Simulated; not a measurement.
Theory: DFT PBE, scalar-relativistic, plane waves, PAW. Settings: cutoff 420 eV, Γ-centred meshes spaced at most about 0.3 Å⁻¹, and about 0.25 Å⁻¹ or finer for metals (2π included), Gaussian smearing. Spin is collinear in cells that carry moments; the others ran without spin or lost their moments.

These are static total energies at zero pressure.

Problem. Order these relaxed structures of Li2Ca3Ru by energy, lowest first, with the energy over the lowest of them.
A.
(no moments)
```cif
data_structure
_symmetry_space_group_name_H-M 'P-62m'
_symmetry_Int_Tables_number 189
_cell_length_a 6.5298
_cell_length_b 6.5298
_cell_length_c 4.4012
_cell_angle_alpha 90.000
_cell_angle_beta 90.000
_cell_angle_gamma 120.000
_cell_volume 162.52
loop_
_atom_site_label
_atom_site_type_symbol
_atom_site_symmetry_multiplicity
_atom_site_Wyckoff_symbol
_atom_site_fract_x
_atom_site_fract_y
_atom_site_fract_z
_atom_site_occupancy
Li1 Li 2 c 0.33333 0.66667 0.00000 1
Ca1 Ca 3 g 0.70614 0.00000 0.50000 1
Ru1 Ru 1 a 0.00000 0.00000 0.00000 1
```

B.
(parallel moments up to 1.4 μB)
```cif
data_structure
_symmetry_space_group_name_H-M 'P6/mmm'
_symmetry_Int_Tables_number 191
_cell_length_a 6.4731
_cell_length_b 6.4731
_cell_length_c 5.9435
_cell_angle_alpha 90.000
_cell_angle_beta 90.000
_cell_angle_gamma 120.000
_cell_volume 215.67
loop_
_atom_site_label
_atom_site_type_symbol
_atom_site_symmetry_multiplicity
_atom_site_Wyckoff_symbol
_atom_site_fract_x
_atom_site_fract_y
_atom_site_fract_z
_atom_site_occupancy
Li1 Li 2 c 0.33333 0.66667 0.00000 1
Ca1 Ca 3 g 0.50000 0.00000 0.50000 1
Ru1 Ru 1 b 0.00000 0.00000 0.50000 1
```

C.
(no moments)
```cif
data_structure
_symmetry_space_group_name_H-M 'Cmmm'
_symmetry_Int_Tables_number 65
_cell_length_a 5.5611
_cell_length_b 19.4481
_cell_length_c 3.4257
_cell_angle_alpha 90.000
_cell_angle_beta 90.000
_cell_angle_gamma 90.000
_cell_volume 370.50
loop_
_atom_site_label
_atom_site_type_symbol
_atom_site_symmetry_multiplicity
_atom_site_Wyckoff_symbol
_atom_site_fract_x
_atom_site_fract_y
_atom_site_fract_z
_atom_site_occupancy
Li1 Li 4 j 0.00000 0.28781 0.50000 1
Ca1 Ca 2 b 0.50000 0.00000 0.00000 1
Ca2 Ca 4 j 0.00000 0.11182 0.50000 1
Ru1 Ru 2 a 0.00000 0.00000 0.00000 1
```

Solution. C (0 meV/atom), A (47 meV/atom), B (608 meV/atom). Forms: C Cmmm; A P-62m; B P6/mmm. Counting all near atoms (those within 1.25 times the shortest distance at each site; a plus sign parts nearer from farther groups; a slash parts the counts of unlike sites): C has Li 7, Ca 2+2/2+5, Ru 6+2; A has Li 6+6, Ca 8, Ru 6; B has Li 9, Ca 10, Ru 6. All come from invented guesses. Even the lowest of the cells shown lies +0.24 eV/atom against the elements.

The magnetic state reached may not be the lowest. Cells relaxed within their symmetry can be saddle points. Some candidate types were left out of the draw beforehand, so a known form may be missing.
